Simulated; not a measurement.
All numbers below come from DFT PBE, scalar-relativistic, plane waves, PAW. Settings: cutoff 420 eV, Γ-centred meshes spaced at most about 0.3 Å⁻¹ (2π included), Gaussian smearing. No spin polarisation in the final relaxations.

All energies are static (0 K, no zero-point motion). All come from trial cells, and lower structures may exist.

Question: These unrelaxed guesses for BeS are each relaxed within their symmetry. Order them by the energy at which they end, lowest first.
A.

```
Be S
1.0
     3.56938    0.00000    0.00000
    -1.78469    3.09117    0.00000
     0.00000    0.00000    5.18902
Be S
2 2
Direct
  0.33333 0.66667 0.66350
  0.66667 0.33333 0.16350
  0.33333 0.66667 0.99728
  0.66667 0.33333 0.49728
```

B.

```
Be S
1.0
    -3.12045    3.12045    2.57475
     3.12045   -3.12045    2.57475
     3.12045    3.12045   -2.57475
Be S
4 4
Direct
  0.53859 0.03859 0.20355
  0.83504 0.33504 0.79645
  0.03859 0.83504 0.50000
  0.33504 0.53859 0.50000
  0.66496 0.46141 0.50000
  0.96141 0.16496 0.50000
  0.16496 0.66496 0.20355
  0.46141 0.96141 0.79645
```

C.

```
Be S
1.0
     3.40658    0.00000    0.00000
    -1.70329    2.95018    0.00000
     0.00000    0.00000    4.98356
Be S
2 2
Direct
  0.00000 0.00000 0.00000
  0.00000 0.00000 0.50000
  0.33333 0.66667 0.25000
  0.66667 0.33333 0.75000
```

Answer: A (ends in P6_3mc, wurtzite type, 0 meV/atom), B (ends in I4cm, 88 meV/atom), C (ends in P6_3/mmc, nickel arsenide type, 0.51 eV/atom).

With atoms moved at random, P6_3mc and I4cm came back. Other cells relaxed within their symmetry can be saddle points. The part of the Crystallography Open Database at hand lists BeS in space group No. 216, which no cell shown has. Some structure types and database cells were kept out of the candidates from the start, so a known form may be missing.

Run times: 3 of the runs behind this (PBE cell relaxation; inputs of 4 to 8 atoms) needed 11 to 46 s of wall time each, on one thread of Arm Neoverse V1. Launch command of the longest: `dft run input.yaml --threads 1 --pin off --max-ram 2560MiB --backend cpu --events-out ev --progress --plain --runs-dir out`. The hosts were shared with other jobs. The program was a development build.
